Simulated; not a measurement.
Zr started on a Li site and Zr started on a Li site, 8.78 Å apart on the ideal sites in rocksalt LiCl, 64 atoms, charge 0

Computed with DFT, PBEsol, PAW, plane waves.

Command:

```sh
dft run in.yaml --threads 8 --pin off --max-ram 118750MiB --runs-dir r --events-out ev --progress --plain --backend cuda --devices 0, --max-vram 170GiB
```

The input less its lattice and atoms (starting moments on atoms near the defect: 2 μB in all):

```yaml
crystal:
  symmetry: { detect: false }
kpoints:
  mp_grid: { grid: [1, 1, 1], shift: [0.25, 0.25, 0.25] }
hamiltonian:
  xc: pbesol
magnetization:
  spin_polarized: true
  initial_magnetization: 2
  spin_locking: { lock_magnetization: hard }
scf:
  occupations: { method: fermi_dirac, width: 0.01 }
relax:
  f_tol: 0.03
  max_steps: 80
  escape_saddle: false
  adjacent_minimum: "off"
output:
  forces: true
  eigenvalues: true
  populations: true
```

Start:

```xyz
64
Lattice="10.1327 0.0000 0.0000 0.0000 10.1327 0.0000 0.0000 0.0000 10.1327" Properties=species:S:1:pos:R:3 pbc="T T T"
Cl    2.5195   10.1199   10.0854
Cl    2.5292   10.1268    5.0664
Cl    2.5317    5.0569    0.0226
Cl    2.5774    5.0479    5.0650
Cl    7.6201   10.1075    0.0029
Cl    7.5879   10.0952    5.0890
Cl    7.6147    5.0797    0.0365
Cl    7.5716    5.0654    5.0433
Cl    0.0513    2.5528   10.1084
Cl    0.0044    2.5313    5.0336
Cl   10.1307    7.6112   10.1229
Cl    0.0404    7.5993    5.0752
Cl    5.0734    2.5055    0.0191
Cl    5.0455    2.5531    5.0258
Cl    5.0531    7.6037   10.0758
Cl    5.1226    7.5837    5.0841
Cl    0.0133    0.0133    2.5347
Cl   10.1080    0.0292    7.6159
Cl   10.1289    5.0807    2.5192
Cl   10.1178    5.0513    7.6107
Cl    5.0654    0.0032    2.5474
Cl    5.0751    0.0114    7.5873
Cl    5.0982    5.0695    2.5321
Cl    5.0906    5.0593    7.5983
Cl    2.5121    2.5264    2.5088
Cl    2.5260    2.5410    7.5815
Cl    2.5253    7.6231    2.5352
Cl    2.5316    7.6295    7.5971
Cl    7.6092    2.5120    2.5522
Cl    7.5836    2.5666    7.5849
Cl    7.6083    7.5703    2.5331
Cl    7.5875    7.6095    7.5784
Zr    0.0056    0.0261   10.1033
Zr    5.0494    5.0417    5.0527
Li    0.0137   10.1205    5.0595
Li    0.0001    5.0834    0.0011
Li   10.1241    5.0691    5.0647
Li    5.0618   10.1146   10.1285
Li    5.0555    0.0194    5.0614
Li    5.0447    5.0535    0.0319
Li    2.5473    2.4939    0.0223
Li    2.5507    2.5126    5.0604
Li    2.5256    7.5931   10.1149
Li    2.5239    7.6233    5.0500
Li    7.5744    2.5706    0.0284
Li    7.5587    2.5286    5.0552
Li    7.6158    7.6313    0.0168
Li    7.5837    7.5999    5.0707
Li    2.5171   10.1305    2.5195
Li    2.5455   10.1276    7.5930
Li    2.5523    5.0900    2.5475
Li    2.5387    5.0689    7.5892
Li    7.5939    0.0095    2.5521
Li    7.6035   10.1097    7.5649
Li    7.6050    5.0961    2.5192
Li    7.5683    5.0486    7.5889
Li   10.1225    2.5182    2.4808
Li    0.0273    2.5270    7.5959
Li   10.1091    7.5704    2.5308
Li    0.0226    7.5985    7.5670
Li    5.0626    2.5350    2.5248
Li    5.0608    2.5212    7.5981
Li    5.1001    7.5776    2.5492
Li    5.0645    7.6356    7.5944
```

Steps:

```json
{"step": "start", "energy less the first (eV)": "0.000", "largest force component (eV/Å)": "1.486"}
{"step": "1", "energy less the first (eV)": "-0.849", "largest force component (eV/Å)": "0.160"}
{"step": "2", "energy less the first (eV)": "-0.893", "largest force component (eV/Å)": "0.073"}
{"step": "3", "energy less the first (eV)": "-0.907", "largest force component (eV/Å)": "0.036"}
{"step": "4", "energy less the first (eV)": "-0.911", "largest force component (eV/Å)": "0.017"}
```

A structure on the way, about -0.85 eV from the start:

```
Cl Zr Li
1.0
    10.13271    0.00000    0.00000
     0.00000   10.13271    0.00000
     0.00000    0.00000   10.13271
Cl Zr Li
32 2 30
Direct
  0.26284 0.00039 0.99805
  0.25093 0.99963 0.50142
  0.25057 0.50176 0.99815
  0.23745 0.49989 0.49694
  0.73729 0.99779 0.99980
  0.75057 0.00106 0.49920
  0.74985 0.49921 0.00083
  0.76099 0.50231 0.49853
  0.00088 0.26322 0.99987
  0.00054 0.25028 0.50034
  0.00072 0.73774 0.99973
  0.99927 0.74954 0.50087
  0.49947 0.24986 0.00049
  0.49920 0.23808 0.49714
  0.50032 0.75172 0.99979
  0.50000 0.76197 0.50215
  0.99970 0.99820 0.26342
  0.99908 0.00233 0.73808
  0.99920 0.49976 0.24945
  0.00072 0.50065 0.74907
  0.49960 0.99867 0.24982
  0.50123 0.00157 0.74850
  0.49976 0.50058 0.23664
  0.50257 0.49923 0.76153
  0.25057 0.24821 0.24937
  0.25202 0.24902 0.74945
  0.25085 0.74957 0.24967
  0.25069 0.74917 0.74871
  0.75127 0.25028 0.24902
  0.75013 0.24996 0.74823
  0.75044 0.75144 0.25061
  0.75157 0.74856 0.75007
  0.00009 0.00083 0.99958
  0.49803 0.49910 0.49877
  0.00188 0.99989 0.50037
  0.99958 0.50039 0.99933
  0.99912 0.49935 0.49947
  0.50023 0.99987 0.99929
  0.50015 0.00036 0.49873
  0.49784 0.50081 0.99946
  0.24945 0.24954 0.00264
  0.25028 0.24830 0.50042
  0.25130 0.75019 0.99829
  0.24569 0.75229 0.49788
  0.74665 0.25207 0.00008
  0.74915 0.25184 0.49815
  0.75125 0.75120 0.00136
  0.74590 0.75357 0.50188
  0.24845 0.99826 0.25076
  0.25247 0.99790 0.75042
  0.24896 0.50026 0.24776
  0.25089 0.49812 0.74708
  0.74847 0.00332 0.25033
  0.75067 0.99663 0.74548
  0.75006 0.50446 0.24743
  0.74930 0.49663 0.74942
  0.00041 0.24747 0.24892
  0.00346 0.25094 0.75037
  0.99888 0.74577 0.25037
  0.00236 0.74953 0.74753
  0.50043 0.24869 0.24851
  0.50147 0.24914 0.75015
  0.50209 0.74878 0.25231
  0.50160 0.75312 0.75251
```

End:

```
Cl Zr Li
1.0
    10.13271    0.00000    0.00000
     0.00000   10.13271    0.00000
     0.00000    0.00000   10.13271
Cl Zr Li
32 2 30
Direct
  0.26178 0.99984 0.99907
  0.25026 0.00187 0.49969
  0.25022 0.49992 0.00140
  0.23945 0.50506 0.50414
  0.73911 0.00042 0.99962
  0.74991 0.99809 0.49943
  0.74995 0.50012 0.99760
  0.76093 0.49490 0.49471
  0.99982 0.26149 0.99883
  0.00217 0.25013 0.49947
  0.00033 0.73887 0.99998
  0.99818 0.74987 0.49964
  0.50028 0.25032 0.00115
  0.50512 0.23920 0.50355
  0.50021 0.74982 0.99789
  0.49523 0.76057 0.49557
  0.00002 0.99936 0.26110
  0.00024 0.00026 0.73847
  0.00216 0.49997 0.24964
  0.99830 0.50000 0.74933
  0.50026 0.00159 0.24962
  0.50020 0.99830 0.74945
  0.50477 0.50401 0.23898
  0.49553 0.49602 0.76019
  0.25132 0.25125 0.25072
  0.24963 0.24981 0.75009
  0.24971 0.75081 0.24913
  0.24917 0.75065 0.75028
  0.75104 0.24928 0.24888
  0.75048 0.24943 0.74997
  0.75045 0.75023 0.24874
  0.74881 0.74898 0.74828
  0.00046 0.00015 0.99997
  0.50035 0.50003 0.49962
  0.00021 0.00013 0.49968
  0.99981 0.50011 0.99929
  0.00011 0.49958 0.49967
  0.50050 0.99988 0.99985
  0.49995 0.99995 0.49935
  0.49946 0.50015 0.99955
  0.25095 0.25098 0.00068
  0.25217 0.25205 0.50053
  0.25124 0.74863 0.99965
  0.24529 0.75435 0.49950
  0.74862 0.25189 0.99938
  0.75449 0.24602 0.49959
  0.74907 0.74943 0.99858
  0.74765 0.74808 0.49889
  0.25095 0.00071 0.25046
  0.25155 0.00000 0.74867
  0.25173 0.50095 0.25141
  0.24608 0.49999 0.75346
  0.74899 0.00032 0.25052
  0.74919 0.99921 0.74782
  0.75435 0.50020 0.24515
  0.74800 0.49891 0.74772
  0.00081 0.25057 0.25021
  0.00026 0.25106 0.74812
  0.99986 0.74823 0.25095
  0.99928 0.74830 0.74811
  0.50095 0.25129 0.25108
  0.50021 0.24622 0.75343
  0.50010 0.75357 0.24596
  0.49916 0.74887 0.74858
```

Self-consistency was reached.

Time: 17 s of wall time on one NVIDIA GB200 with 8 processor threads, on a host shared with other runs; peak host memory 2 GiB.

(1) How much energy did the relaxation gain, and which atom moved most?

The moment started at 2 μB and ended at 2.0 μB; no other spin state is shown. The program warned that the state may not be the lowest. The one k point has no symmetry partners, which can distort the end along one axis.

Answers

(1) 0.91 eV in 4 steps, from a start with small random displacements; atom 16 (Cl) moved 0.17 Å, the median atom 0.04 Å (drift of the whole cell removed).
